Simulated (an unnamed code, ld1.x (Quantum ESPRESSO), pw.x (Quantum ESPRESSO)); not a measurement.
**Si (Z = 14): does the RRKJ potential hold in the solid?**

* Element: silicon (Si)
* Generator: ld1.x (Quantum ESPRESSO) 7.5
* Type: norm-conserving RRKJ (Kleinman–Bylander form)
* Functional: PBE
* Relativity: scalar-relativistic
* Frozen core: [Ne]
* Valence charge: 4
* Reference configuration: 3s2 3p2
* Partial waves: 3p (bound): rc 1.50 bohr; 3s (bound): rc 1.60 bohr
* Local potential: the s channel
* Core correction: none

Crystal test: bcc Si in pw.x 7.5, no spin, 15³ k-points, Fermi–Dirac smearing 0.01 Ry, cutoffs 60/240 Ry. The reference is all-electron LAPW (unnamed code) with the same functional, mesh and smearing; V0 and B0 come from Birch–Murnaghan fits to the pressures at five volumes. Errors are pseudo minus all-electron; Δ is the rms difference of the E(V) curves that follow from these fits, minima aligned, over ±6 % about the mean V0. Mesh and smearing are coarse, so the numbers serve the comparison and aren't converged zero-temperature values; the lattice is a test structure that the element need not adopt.

All-electron: a0 = 3.083 Å (V0 = 14.65 Å³/atom), B0 = 93.0 GPa.

Q: How far does the potential miss the all-electron equation of state?

A: mean pressure error (GPa): +12.81. The pressure does not cross zero within the volumes sampled, so no fit is given. This is a poor potential for the solid.

```tsv
V (Å³/atom)	P all-electron (GPa)	P pseudo (GPa)
13.863	5.77	20.94
14.228	2.88	16.74
14.593	0.35	13.04
14.958	-1.86	9.78
15.323	-3.80	6.90
```

Q: At the middle volume, how do free energy and pressure move when the wave cutoff is lowered (ecutrho kept at four times it)?

A:

| cutoff (Ry) | shift of F (meV/atom) | shift of P (GPa) |
| --- | --- | --- |
| 27 | +194.0 | -2.02 |
| 36 | +67.9 | -2.15 |
| 48 | +7.8 | -0.50 |

Input at the middle volume:

```
&control
  calculation='scf', prefix='x', pseudo_dir='./', outdir='./tmp', tstress=.true., disk_io='none'
/
&system
  ibrav=0, nat=1, ntyp=1, ecutwfc=60, ecutrho=240, nbnd=9,
  occupations='smearing', smearing='fd', degauss=0.01
/
&electrons
  conv_thr=1e-09, mixing_beta=0.4, electron_maxstep=70
/
ATOMIC_SPECIES
Si 1.0 Si.UPF
CELL_PARAMETERS angstrom
  -1.53943562 1.53943562 1.53943562
  1.53943562 -1.53943562 1.53943562
  1.53943562 1.53943562 -1.53943562
ATOMIC_POSITIONS crystal
Si 0.0000 0.0000 0.0000
K_POINTS automatic
15 15 15 0 0 0
```

```bash
pw.x < Si.scf.in > Si.scf.out
```

Lines of the output:

```
Message from routine setup:
     using ibrav=0 with symmetry is DISCOURAGED, use correct ibrav instead
     lattice parameter (alat)  =       5.0387  a.u.
     unit-cell volume          =      98.4784 (a.u.)^3
     number of electrons       =         4.00
     number of Kohn-Sham states=            9
     kinetic-energy cutoff     =      60.0000  Ry
     charge density cutoff     =     240.0000  Ry
     scf convergence threshold =      1.0E-09
     Exchange-correlation= PBE
     number of k points=   120  Fermi-Dirac smearing, width (Ry)=  0.0100
     iteration #  1     ecut=    60.00 Ry     beta= 0.40
     total energy              =      -7.81375899 Ry
     estimated scf accuracy    <       0.00332285 Ry
     iteration #  2     ecut=    60.00 Ry     beta= 0.40
     total energy              =      -7.81358118 Ry
     estimated scf accuracy    <       0.00105780 Ry
     iteration #  3     ecut=    60.00 Ry     beta= 0.40
     total energy              =      -7.81361611 Ry
     estimated scf accuracy    <       0.00000410 Ry
     iteration #  4     ecut=    60.00 Ry     beta= 0.40
     c_bands:  1 eigenvalues not converged
     total energy              =      -7.81361623 Ry
     estimated scf accuracy    <       0.00000003 Ry
     iteration #  5     ecut=    60.00 Ry     beta= 0.40
     the Fermi energy is    10.6944 ev
!    total energy              =      -7.81361624 Ry
     estimated scf accuracy    <          1.0E-10 Ry
     smearing contrib. (-TS)   =      -0.00177959 Ry
     The total energy is F=E-TS. E is the sum of the following terms:
     one-electron contribution =       4.60264022 Ry
     hartree contribution      =       0.02984689 Ry
     xc contribution           =      -2.43650333 Ry
     ewald contribution        =     -10.00782044 Ry
     convergence has been achieved in   5 iterations
          total   stress  (Ry/bohr**3)                   (kbar)     P=      130.39
     Message from routine punch:
     Nothing written, as per user request (disk_io='none')
```

The run at the middle volume (120 k-points, 5 iterations) took about 5.9 s on one core of a shared host (Neoverse-V1, 32 threads, 247 GiB, load 18).
